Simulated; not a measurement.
A relaxation of cell and atoms of SnS in the zincblende structure with a plane-wave code, at the level HSE06. The starting cell comes from a relaxation with r2SCAN.

```yaml
crystal:
  lattice:
    - [0.0, 3.2401294707, 3.2401294707]
    - [3.2401294707, 0.0, 3.2401294707]
    - [3.2401294707, 3.2401294707, 0.0]
  atoms:
    - { symbol: Sn, position: [0.0, 0.0, 0.0] }
    - { symbol: S, position: [0.25, 0.25, 0.25] }
kpoints:
  mp_grid: { grid: [4, 4, 4] }
hamiltonian:
  xc: hse06
scf:
  occupations: { method: fermi_dirac, width: 0.02 }
relax:
  f_tol: 0.005
  cell: {}
output:
  write_density: true
  write_potential: true
  elf: true
  volumetric_format: npy
```

In the abridged output below, numbers in square brackets stand for lines, or ends of lines, that were taken out.
```
Pseudopotential: Sn, paw, valence charge 14, recommended cutoff 420 eV (normal)
Pseudopotential: S, paw, valence charge 6, recommended cutoff 420 eV (normal)
Functional definition: HSE06
Crystal: 2 atoms, lattice volume = 68.033 Å³
[1]
Bands: 14, of which v1, the nominal top of the filled ones, is band 10 counted from 1 (9 counted from 0)
[2]
Exchange kernel: α = 0.2500, screened, ω = 0.2079 Å⁻¹, Wigner–Seitz truncation, v(0) = 1040.1631 eV·Å³, q-mesh 4×4×4
preconditioner: auto → none  [insulator: Δε(μ)=0.491 eV  σ=0.020 eV  ℏωp=14.2 eV]
relax step 1: F+E_penalty+E_count = -6931.03484447 eV  P = +0.139 GPa  Ω = 68.033 Å³
--- Relaxed structure (3 steps of the walk, 3 accepted, 1 SCFs on fresh bases) ---
[3]
```

Question: Fill in the blanks. They hold the relaxed structure, the symmetry found, cutoff and plane waves at Γ.

Answer:
```
[1]
Basis set: ecut = 420 eV, 1363 PW (Γ)
[2]
Symmetry: 24 space group operations
Space group: F-43m (ITA 216)
[3]
  F+E_penalty+E_count = -6931.03493848 eV
  cell:  # Å, volume = 68.2805 Å³
    - [0.000000, 3.244060, 3.244060]
    - [3.244060, 0.000000, 3.244060]
    - [3.244060, 3.244060, 0.000000]
  atoms:
    - { symbol: Sn, position: [0.000000, 0.000000, 0.000000] }
    - { symbol: S, position: [0.250000, 0.250000, 0.250000] }
```
The trailing digits, and the zero of the energies, depend on the potentials and thresholds.

Command: `dft run input.yaml --threads 2 --pin off --max-ram 2211MiB --backend cpu --events-out ev --progress --plain --runs-dir out`. It took 29 s on 2 threads of Arm Neoverse V2, on a shared host; peak host memory 0.79 GiB.

The cell comes from a prototype generator: it can be a known phase or a hypothetical one. Spin polarisation is off.
